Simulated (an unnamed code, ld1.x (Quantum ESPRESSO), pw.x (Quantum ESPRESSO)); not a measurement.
## Equation-of-state test of one PAW potential (nitrogen (N))

N (Z = 7), PAW, made with ld1.x (Quantum ESPRESSO) 7.5 (LDA (PW92), scalar-relativistic). Core [He], reference 2s2 2p3. Waves: 2s (bound): rcut 0.95, rcutus 1.05 bohr; 2s channel at -0.7 Ry: rcut 0.95, rcutus 1.05 bohr; 2p (bound): rcut 1.55, rcutus 1.95 bohr; 2p channel at 0.3 Ry: rcut 1.55, rcutus 1.95 bohr; 3d channel at 0.45 Ry: rcut 1.75, rcutus 2.20 bohr. Local part: all-electron potential smoothed inside 1.40 bohr (lloc = -2). Core correction: Bessel-smoothed model core inside 0.65 bohr. Augmentation charge: PSQ, inside the norm-conserving radii.

Atomic tests: cutoffs needed: 18 Ry and 30 Ry (the cutoffs (Ry, on a coarse ladder) from which the occupation-weighted sum of valence levels, in a spherical-Bessel basis at the reference potential, stays within 10 and 1 mRy of its value at 400 Ry); ghost test: no extra level below or beside the all-electron valence levels (s, p, d, f tested) (spherical-Bessel basis up to 400 Ry, 20 bohr box); largest excitation error: +48 meV (all-electron minus pseudo) for 2s2 2p0, out of 7 test configurations.

Crystal test: diamond N in pw.x 7.5, no spin, 11³ k-points, Fermi–Dirac smearing 0.01 Ry, cutoffs 40/440 Ry. The reference is all-electron LAPW (unnamed code) with the same functional, mesh and smearing; V0 and B0 come from Birch–Murnaghan fits to the pressures at five volumes. Errors are pseudo minus all-electron; Δ is the rms difference of the E(V) curves that follow from these fits, minima aligned, over ±6 % about the mean V0. Mesh and smearing are coarse, so the numbers serve the comparison and aren't converged zero-temperature values; the lattice is a test structure that the element need not adopt. Spin polarisation is left out.

All-electron: a0 = 4.089 Å (V0 = 8.55 Å³/atom), B0 = 175.2 GPa.

Task: How far does the potential miss the all-electron equation of state?

Result: mean pressure error (GPa): +0.23; a0 (Å): 4.091; a0 error (%): +0.04; B0 error (%): -0.2; Δ (meV/atom): 0.4. The largest radius (2.20 bohr) exceeds half the bond length (1.68 bohr), so the spheres overlap, which is one possible source of error among others.

```tsv
V (Å³/atom)	P all-electron (GPa)	P pseudo (GPa)
8.177	8.27	8.52
8.392	3.27	3.50
8.607	-1.25	-1.03
8.822	-5.32	-5.10
9.037	-8.97	-8.76
```

Task: At the middle volume, how do free energy and pressure move when the wave cutoff is lowered (ecutrho held at 440 Ry)?

Result:

```tsv
cutoff (Ry)	shift of F (meV/atom)	shift of P (GPa)
18	+72.7	-0.37
24	+34.4	-0.56
32	+3.7	-0.49
```

Input at the middle volume:

```
&control
  calculation='scf', prefix='x', pseudo_dir='./', outdir='./tmp', tstress=.true., disk_io='none'
/
&system
  ibrav=0, nat=2, ntyp=1, ecutwfc=40, ecutrho=440, nbnd=12,
  occupations='smearing', smearing='fd', degauss=0.01
/
&electrons
  conv_thr=1e-09, mixing_beta=0.4, electron_maxstep=70
/
ATOMIC_SPECIES
N 1.0 N.UPF
CELL_PARAMETERS angstrom
  0.00000000 2.04935534 2.04935534
  2.04935534 0.00000000 2.04935534
  2.04935534 2.04935534 0.00000000
ATOMIC_POSITIONS crystal
N 0.0000 0.0000 0.0000
N 0.2500 0.2500 0.2500
K_POINTS automatic
11 11 11 0 0 0
```

```bash
pw.x < N.scf.in > N.scf.out
```

Lines of the output:

```
Message from routine setup:
     using ibrav=0 with symmetry is DISCOURAGED, use correct ibrav instead
     lattice parameter (alat)  =       5.4769  a.u.
     unit-cell volume          =     116.1658 (a.u.)^3
     number of electrons       =        10.00
     number of Kohn-Sham states=           12
     kinetic-energy cutoff     =      40.0000  Ry
     charge density cutoff     =     440.0000  Ry
     scf convergence threshold =      1.0E-09
     Exchange-correlation= SLA  PW   NOGX NOGC
     number of k points=    56  Fermi-Dirac smearing, width (Ry)=  0.0100
     iteration #  1     ecut=    40.00 Ry     beta= 0.40
     total energy              =     -54.42588021 Ry
     estimated scf accuracy    <       0.01132619 Ry
     iteration #  2     ecut=    40.00 Ry     beta= 0.40
     total energy              =     -54.42497860 Ry
     estimated scf accuracy    <       0.00306566 Ry
     iteration #  3     ecut=    40.00 Ry     beta= 0.40
     total energy              =     -54.42507051 Ry
     estimated scf accuracy    <       0.00014249 Ry
     iteration #  4     ecut=    40.00 Ry     beta= 0.40
     total energy              =     -54.42507628 Ry
     estimated scf accuracy    <       0.00000019 Ry
     iteration #  5     ecut=    40.00 Ry     beta= 0.40
     total energy              =     -54.42507641 Ry
     estimated scf accuracy    <       0.00000012 Ry
     iteration #  6     ecut=    40.00 Ry     beta= 0.40
     total energy              =     -54.42507643 Ry
     estimated scf accuracy    <          8.6E-09 Ry
     iteration #  7     ecut=    40.00 Ry     beta= 0.40
     the Fermi energy is     7.4328 ev
!    total energy              =     -54.42507643 Ry
     estimated scf accuracy    <          2.8E-10 Ry
     smearing contrib. (-TS)   =      -0.00398482 Ry
     The total energy is F=E-TS. E is the sum of the following terms:
     one-electron contribution =      -0.72481387 Ry
     hartree contribution      =       6.31416375 Ry
     xc contribution           =     -11.25184587 Ry
     ewald contribution        =     -34.77399342 Ry
     one-center paw contrib.   =     -13.98460219 Ry
     convergence has been achieved in   7 iterations
          total   stress  (Ry/bohr**3)                   (kbar)     P=      -10.26
     Message from routine punch:
     Nothing written, as per user request (disk_io='none')
```

The run at the middle volume (56 k-points, 7 iterations) took about 6 s on one core of a shared host (Neoverse-V1, 32 threads, 247 GiB, load 16).
